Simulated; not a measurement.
Theory: DFT PBE, scalar-relativistic, plane waves, PAW. Settings: cutoff 420 eV, Γ-centred meshes spaced at most about 0.3 Å⁻¹, and about 0.25 Å⁻¹ or finer for metals (2π included), Gaussian smearing. No spin polarisation.

These are static total energies at zero pressure.

Question: Which of these relaxed structures of SiSbTe3 is the lowest in energy?
A.

```xyz
5
Lattice="5.7022 0.0000 0.0000 0.0000 5.7022 0.0000 0.0000 0.0000 5.7022" Properties=species:S:1:pos:R:3 pbc="T T T"
Si    0.0000    0.0000    0.0000
Sb    2.8511    2.8511    2.8511
Te    2.8511    2.8511    0.0000
Te    0.0000    2.8511    2.8511
Te    2.8511    0.0000    2.8511
```

B.

```xyz
5
Lattice="4.8947 0.0000 0.0000 -2.4474 4.2390 0.0000 0.0000 0.0000 9.1495" Properties=species:S:1:pos:R:3 pbc="T T T"
Si    0.0000    0.0000    4.5747
Sb    0.0000    2.8260    0.0000
Te    2.4474    1.4130    3.1949
Te    2.4474    1.4130    5.9545
Te    0.0000    0.0000    0.0000
```

C.

```xyz
5
Lattice="3.8726 -3.7484 0.0000 3.8726 3.7484 0.0000 -0.7145 0.0000 6.3771" Properties=species:S:1:pos:R:3 pbc="T T T"
Si    6.6338    0.0000    6.0767
Sb    4.5059    0.0000    2.1942
Te    5.6496   -1.9646    0.4510
Te    7.0803    0.0000    3.5722
Te    5.6496    1.9646    0.4510
```

D.

```xyz
5
Lattice="5.2668 0.0000 0.0000 0.0000 5.2668 0.0000 0.0000 0.0000 5.2668" Properties=species:S:1:pos:R:3 pbc="T T T"
Si    0.0000    0.0000    0.0000
Sb    2.6334    2.6334    2.6334
Te    2.6334    0.0000    0.0000
Te    0.0000    2.6334    0.0000
Te    0.0000    0.0000    2.6334
```

Answer: C. The next of these, D, lies 0.33 eV/atom higher. Forms: C Cm; D cubic perovskite type, Pm-3m; B P-6m2; A cubic perovskite type, Pm-3m. Counting all near atoms (for each partner element, those within 1.25 times its shortest distance or 1.15 times the sum of covalent radii, where it is the nearest in units of that sum or under 1.3; a plus sign parts groups by distance over the sum of covalent radii; the shortest distance is added where it exceeds 1.18 times the sum of covalent radii; a slash parts the counts of unlike sites): C has Si 5, Sb 3, Te 2/11; D has Si 6, Sb 12 from 3.7 Å, Te 2; B has Si 6 from 3.1 Å, Sb 3, Te 3/1+3; A has Si 12 from 4.0 Å, Sb 6, Te 2. B holds Te–Te pairs (shortest 2.76 Å) (bonds between like non-metal atoms; other contacts aren't counted). Origin: A, B and D, invented; C, invented, then shaken at random and relaxed again. Shaken at random and relaxed again, D falls into C, 0.33 eV/atom lower, so it is a saddle point or a shallow minimum. Even the lowest of the cells shown lies +0.12 eV/atom against the elements.

Weakly bound directions are ill-defined at this level, which has no dispersion term (P-6m2), and this can change margins and order among such cells. These runs have no spin–orbit coupling, which can matter for Sb and Te. In Cm, Pm-3m at 29.2 Å³/atom, P-6m2, Pm-3m at 37.1 Å³/atom an odd number of electrons in the primitive cell allows no gap without spin; a larger cell or a magnetic state could open one. Cells without such a test can be saddle points. Some candidate types were left out of the draw beforehand, so a known form may be missing.
